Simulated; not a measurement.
Te2As3: from a trial structure to a relaxed crystal

Method: DFT PBE, scalar-relativistic, plane waves, PAW. Cutoff 420 eV, Γ-centred k mesh, Gaussian smearing, no spin polarisation in the final step.

The start puts Te2As3 on the sites of a reported La2O3 cell (P321, No. 150), with Te in place of La, As in place of O, at a guessed volume.

```yaml
crystal:
  lattice:
    - [4.47209, 0.00000, 0.00000]
    - [-2.23605, 3.87295, 0.00000]
    - [0.00000, 0.00000, 6.96418]
  atoms:
    - { symbol: Te, position: [0.33333, 0.66667, 0.25000] }
    - { symbol: Te, position: [0.66667, 0.33333, 0.75000] }
    - { symbol: As, position: [0.25000, 0.25000, 0.00000] }
    - { symbol: As, position: [0.75000, 0.00000, 0.00000] }
    - { symbol: As, position: [0.00000, 0.75000, 0.00000] }
```

Cell and atoms relax at zero pressure; the relaxation can't lower the symmetry of the start. After a coarse first stage the cell is made exact in the group found at 0.06 Å.

Energies over the elements count from the elements' standard structures at the same level, with no empirical corrections.

Describe the relaxed structure.

It keeps P321 (No. 150), but not the shape of the type it started on. Conventional cell: a = 5.283 Å, c = 5.781 Å. Te is coordinated by 3 As at 3.12 Å and 3 Te at 3.19 Å; As is coordinated by 2 As at 2.46 Å.

```xyz
5
Lattice="5.2827 0.0000 0.0000 -2.6414 4.5750 0.0000 0.0000 0.0000 5.7807" Properties=species:S:1:pos:R:3 pbc="T T T"
Te    0.0000    3.0500    2.4306
Te    2.6414    1.5250    3.3501
As    0.7105    1.2307    0.0000
As    3.8616    0.0000    0.0000
As   -1.9308    3.3443    0.0000
```

What are its volume, energy, density and gap?

The volume per atom is 27.94 Å³ and the density is 5.70 g/cm³. The energy over the elements is 0.33 eV/atom and the gap on the 12×12×8 mesh is 0 eV (a metal).

The final run used a 12×12×8 mesh on its 5-atom cell and 0.10 eV smearing. The k mesh leaves about 4 meV/atom of noise in metals. Spin–orbit coupling is left out. Symmetry constrained the relaxation, so the result can be a saddle point.

Cost: 3 runs of about 9.1 core-minutes in all, on Arm Neoverse V2 (shared hosts).